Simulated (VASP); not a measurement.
VN, 6 atoms in the cell. The cell holds a slab with vacuum, 6 atoms: a = 2.912 Å, b = 2.912 Å, c = 18.019 Å, α = 90.00°, β = 90.00°, γ = 90.00°. The cell was built by a generator and needn't be a form met in nature.

```yaml
Program: VASP 6.6.1
Task: work function
Functional: PBE
Potentials_or_basis: VASP PAW PBE potentials, release 64 (V_sv, N)
Cutoff: 520 eV
k_mesh: 11 × 11 × 1
Occupations: methfessel-paxton, width 0.1 eV
Spin: no spin polarisation
Dipole_correction: yes
Further_INCAR_settings: ALGO = Normal; EDIFF = 1e-06
```

Potentials or basis: VASP PAW PBE potentials, release 64 (V_sv, N).

Launch:

```console
$ cat potpaw_PBE.64/V_sv/POTCAR potpaw_PBE.64/N/POTCAR > POTCAR
$ mpirun -np 2 vasp_std > vasp.out
```

Hardware: 2 MPI ranks on AMD EPYC 9R45 96-Core Processor (Zen 5), with other jobs on the host.

Estimate the wall time of this run.

It took 89 s on 2 MPI ranks on AMD EPYC 9R45 96-Core Processor (Zen 5), on a shared host, peak memory 0.28 GiB a rank. Counts: scf iterations 30, k points 21.
